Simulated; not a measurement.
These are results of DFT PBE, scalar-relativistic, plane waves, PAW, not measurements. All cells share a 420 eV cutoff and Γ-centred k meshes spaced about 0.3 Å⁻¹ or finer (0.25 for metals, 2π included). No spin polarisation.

These are static total energies at zero pressure.

Two relaxed structures of Pd₂W₂Se:

A.

Space group P-3m1 (No. 164). a = 2.924 Å, b = 2.924 Å, c = 10.726 Å, α = 90.00°, β = 90.00°, γ = 120.00°
| atom | site | symmetry | x | y | z |
| --- | --- | --- | --- | --- | --- |
| Pd | 2d | 3m. | 0.3333 | 0.6667 | 0.6081 |
| W | 2d | 3m. | 0.6667 | 0.3333 | 0.8065 |
| Se | 1a | -3m. | 0.0000 | 0.0000 | 0.0000 |

B.

Space group I4/mmm (No. 139). a = 2.786 Å, b = 2.786 Å, c = 21.146 Å, α = 90.00°, β = 90.00°, γ = 90.00°
```tsv
atom	site	symmetry	x	y	z
Pd	4e	4mm	0.0000	0.0000	0.3924
W	4e	4mm	0.5000	0.5000	0.3021
Se	2a	4/mmm	0.0000	0.0000	0.0000
```

Question: Which form is favoured at zero pressure, and by what margin per atom?

Answer: B is lower, by 174 meV/atom. A has space group P-3m1 (No. 164), 15.9 Å³/atom and no gap on its mesh; B has space group I4/mmm (No. 139), 16.4 Å³/atom and no gap. Counting Pd or W atoms around Se (for each partner element, those within 1.25 times its shortest distance or 1.15 times the sum of covalent radii, where it is the nearest in units of that sum or under 1.3), A has Se 6 and B has Se 8. The lower one is the more open, so pressure narrows the difference. Even the lower one lies +0.07 eV/atom against the reference forms of the elements (uncorrected), so neither is stable at this level. In A, Pd has 3 W at 2.72 Å and 9 Pd at 2.87–2.92 Å; W is surrounded by 3 Se at 2.67 Å, 3 Pd at 2.72 Å and 6 W at 2.92 Å; Se has 6 W at 2.67 Å and 6 Se at 2.92 Å. In B, Pd has 4 W at 2.74 Å, 4 Pd at 2.79 Å and 4 Se at 3.01 Å; around W lie 4 Pd at 2.74 Å, 4 W at 2.79 Å and 4 W at 2.95 Å; around Se lie 4 Se at 2.79 Å and 8 Pd at 3.01 Å. Both come from trial cells of a structure search.

Spin–orbit coupling, which can matter for W, is left out. Trial moments fell under 0.15 μB along the way in P-3m1 and I4/mmm; another start might hold them. Cells relaxed within their symmetry can be saddle points.

Wall times with 5 atoms in the input, where recorded: PBE single point (4 runs), 8.6 to 35 s each; PBE cell relaxation (2 runs), 46 s to 4.9 min each. They ran on one thread of Intel Xeon Platinum 8375C (Ice Lake). Launch command: `dft run input.yaml --threads 1 --pin off --max-ram 2560MiB --backend cpu --events-out ev --progress --plain --runs-dir out`. Each time covers all that its run computed. The hosts were shared, and the program was a development build.
